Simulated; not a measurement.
Computed with DFT PBE, scalar-relativistic, plane waves, PAW. All cells share a 420 eV cutoff and Γ-centred k meshes spaced at most about 0.3 Å⁻¹ (about 0.25 or finer for metals, 2π included). No spin polarisation.

Temperature and zero-point effects are left out.

**Question.** Order these relaxed structures of La3O2 by energy, lowest first, with the energy over the lowest of them.
A.

```
CELL_PARAMETERS angstrom
3.09780 1.78852 3.21762
-3.09780 1.78852 3.21762
0.00000 -3.57703 3.21762
ATOMIC_POSITIONS crystal
La 0.50000 0.17272 0.82729
La 0.82729 0.50000 0.17272
La 0.17272 0.82729 0.50000
O 0.32727 0.32727 0.32727
O 0.67273 0.67273 0.67273
```

B.

```
CELL_PARAMETERS angstrom
3.96017 2.28640 3.40788
-3.96017 2.28640 3.40788
0.00000 -4.57281 3.40788
ATOMIC_POSITIONS crystal
La 0.00000 0.50000 0.00000
La 0.00000 0.00000 0.50000
La 0.50000 0.00000 0.00000
O 0.83438 0.83438 0.83438
O 0.16562 0.16562 0.16562
```

C.

```
CELL_PARAMETERS angstrom
3.68853 0.00000 0.00000
-1.84426 3.19436 0.00000
0.00000 0.00000 9.45815
ATOMIC_POSITIONS crystal
La 0.33333 0.66667 0.68572
La 0.66667 0.33333 0.31428
La 0.00000 0.00000 0.00000
O 0.33333 0.66667 0.14537
O 0.66667 0.33333 0.85463
```

**Answer.** C (0 meV/atom), A (258 meV/atom), B (372 meV/atom). Forms: C P-3m1; A R32; B R-3m. Counting O atoms around La (those within 1.25 times the shortest such distance or 1.15 times the sum of covalent radii, 1.27 where that leaves under three; a slash parts the counts of unlike sites): C has La 3/6; A has La 4; B has La 2. All come from invented guesses.

In P-3m1, R32, R-3m an odd number of electrons in the primitive cell allows no gap without spin; a larger cell or a magnetic state could open one. A magnetic state wasn't ruled out in cells without spin, among them P-3m1, R32, R-3m. Cells relaxed within their symmetry can be saddle points. Some structure types and database cells were kept out of the candidates from the start, so a known form may be missing.
